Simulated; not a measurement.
Y₃GaN₄ as one 8-atom ordering (Cm) on the wurtzite lattice (no longer in that coordination) at its r2SCAN geometry, run in a plane-wave code at 2 levels of theory. These are computed values for a spin-unpolarised cell that may be hypothetical; none is a measurement.

The r2SCAN input:
```yaml
crystal:
  lattice:
    - [6.0576074603, -1.8764904188, -0.5973184573]
    - [6.0576074603, 1.8764904188, -0.5973184573]
    - [-3.1544055337, 0.0, 5.9351740558]
  atoms:
    - { symbol: Ga, position: [0.9927970452, 0.9927970452, 0.3458188384] }
    - { symbol: "Y", position: [0.2891335808, 0.2891335808, 0.9457218502] }
    - { symbol: "N", position: [0.7860910097, 0.7860910097, 0.1295730518] }
    - { symbol: "N", position: [0.0469570684, 0.0469570684, 0.6750717751] }
    - { symbol: "Y", position: [0.5331119117, 0.5331119117, 0.8463019866] }
    - { symbol: "Y", position: [0.7585532221, 0.7585532221, 0.4394640342] }
    - { symbol: "N", position: [0.3163033204, 0.3163033204, 0.6462733305] }
    - { symbol: "N", position: [0.5270528417, 0.5270528417, 0.221775133] }
kpoints:
  mp_grid: { grid: [8, 8, 6] }
  band_path:
    path:
      - [0.0, 0.0, 0.0]
      - [0.2842636017, -0.2842636017, 0.0]
      - [-0.2842636017, -0.7157363983, 0.0]
      - [-0.5, -0.5, 0.0]
      - [0.0, 0.0, -0.5]
      - [0.2499013169, -0.2499013169, -0.5]
      - [0.7500986831, 0.2499013169, -0.5]
      - [0.5, 0.5, -0.5]
      - [0.5, 0.0, -0.5]
    npoints: 1
hamiltonian:
  xc: r2scan
scf:
  occupations: { method: fixed }
  n_extra_bands: 6
output:
  forces: true
  stress: true
  eigenvalues: true
  write_density: true
  write_potential: true
  elf: true
  volumetric_format: npy
```

Main results, then, where recorded, the levels near the gap in eV from the Fermi energy (columns number the bands from 0), one row a point of the path (Γ, C, C₂, Y₂, M₂, D, D₂, A, L₂):
```
Crystal: 8 atoms, lattice volume = 127.859 Å³
Symmetry: 2 space group operations
Space group: Cm (ITA 8)
```
```
Basis set: ecut = 500 eV, 3223 PW (Γ)
Bands: 39, of which v1, the nominal top of the filled ones, is band 33 counted from 1 (32 counted from 0)
k-points: 114 of 384 (time reversal used)
Free energy (F): -16919.878509 eV
Fermi energy:    9.072535 eV
--- Forces (eV/Å), atoms counted from 1 ---
  atom   1  Ga    -0.00123      0.00000      0.00191
  atom   2  Y     -0.00061      0.00000    -0.00095
  atom   3  N     -0.00017      0.00000      0.00045
  atom   4  N       0.00080      0.00000    -0.00068
  atom   5  Y       0.00041      0.00000    -0.00057
  atom   6  Y       0.00092      0.00000    -0.00030
  atom   7  N     -0.00049      0.00000      0.00005
  atom   8  N       0.00038      0.00000      0.00009
--- Stress (GPa, compression-positive) ---
        0.003890       0.000000       0.001598
        0.000000      -0.005318       0.000000
        0.001598       0.000000       0.003392
  P = ⅓ Tr σ = 0.0007 GPa (0.007 kbar)
```
```tsv
band_29	band_30	band_31	band_32	band_33	band_34	band_35
-1.175	-1.015	-0.680	0.000	1.423	3.878	4.489
-1.209	-1.019	-0.555	-0.339	2.561	3.302	4.269
-1.209	-1.019	-0.555	-0.339	2.561	3.302	4.269
-1.304	-1.091	-0.676	-0.634	2.297	3.822	4.100
-1.384	-1.061	-0.836	-0.532	2.506	4.049	4.340
-0.880	-0.676	-0.536	-0.253	2.898	3.893	3.971
-0.880	-0.676	-0.536	-0.253	2.898	3.893	3.971
-1.231	-1.072	-0.685	-0.588	2.588	4.224	4.603
-1.009	-0.645	-0.611	-0.128	2.999	3.735	4.168
```

The r2SCAN gap is direct at Γ: 1.42 eV.

Q: Another run on the same cell gave
```
Basis set: ecut = 420 eV, 2497 PW (Γ)
Bands: 39, of which v1, the nominal top of the filled ones, is band 33 counted from 1 (32 counted from 0)
k-points: 24 of 64 (time reversal used)
hybrid outer 1: dexx = +4.042e-2 eV, tail = 6.63e-5 eV
hybrid outer 2: dexx = +1.559e-6 eV, tail = 3.75e-8 eV, Δε = 1.85e-3 eV, ΔF = 4.08e-3 eV/Å
Free energy (F): -16882.199139 eV
Fermi energy:    8.588429 eV
--- Forces (eV/Å), atoms counted from 1 ---
  atom   1  Ga    -0.01014      0.00000    -0.00470
  atom   2  Y       0.03086      0.00000      0.00443
  atom   3  N       0.00722      0.00000    -0.02719
  atom   4  N     -0.00476      0.00000      0.08299
  atom   5  Y     -0.04702      0.00000    -0.09636
  atom   6  Y       0.02156      0.00000      0.02961
  atom   7  N       0.00505      0.00000      0.01192
  atom   8  N     -0.00277      0.00000    -0.00078
--- Stress (GPa, compression-positive) ---
       -1.178123       0.000000      -0.080975
        0.000000      -0.939865       0.000000
       -0.080974       0.000000      -1.002934
  P = ⅓ Tr σ = -1.0403 GPa (-10.403 kbar)
```
```tsv
band_29	band_30	band_31	band_32	band_33	band_34	band_35
-1.282	-1.077	-0.720	0.000	2.066	4.568	5.263
-1.322	-1.137	-0.607	-0.414	3.216	4.013	4.988
-1.322	-1.137	-0.607	-0.414	3.216	4.013	4.988
-1.389	-1.210	-0.790	-0.687	3.010	4.547	4.799
-1.492	-1.133	-0.872	-0.571	3.218	4.791	5.047
-0.947	-0.763	-0.594	-0.302	3.583	4.588	4.707
-0.947	-0.763	-0.594	-0.302	3.583	4.588	4.707
-1.356	-1.160	-0.685	-0.631	3.328	4.953	5.387
-1.111	-0.752	-0.669	-0.178	3.685	4.449	4.899
```
Which level of theory and mesh gave it?

A: It is HSE06, judged by the exchange loop and the size of the gap (a near hybrid could fit too), on 4×4×4; the blocks that differ from the first input, but for the band path:
```yaml
kpoints:
  mp_grid: { grid: [4, 4, 4] }
hamiltonian:
  xc: hse06
```
HSE06 gives a direct gap of 2.07 eV at Γ. The mean pressure at these positions is -1.0 GPa, compression counted positive. The stress of a hybrid is loosely converged here.

The hybrids run on coarser meshes, which limits their stresses and small splittings of levels.

Totals of different functionals can't be compared.

Run times: 5 timed runs behind this (inputs of 8 atoms) took 23 s to 2.7 min of wall time each (median 95 s), on 4 threads of Arm Neoverse V2. For example: r2SCAN single point, 41 s; r2SCAN relaxation, 1.7 min; HSE06 single point, 2.7 min. Launch command: `dft run input.yaml --threads 4 --pin off --max-ram 6451MiB --backend cpu --events-out ev --progress --plain --runs-dir out`. The times give a sense of scale, and aren't a controlled comparison. The hosts were shared, and the program was a development build.
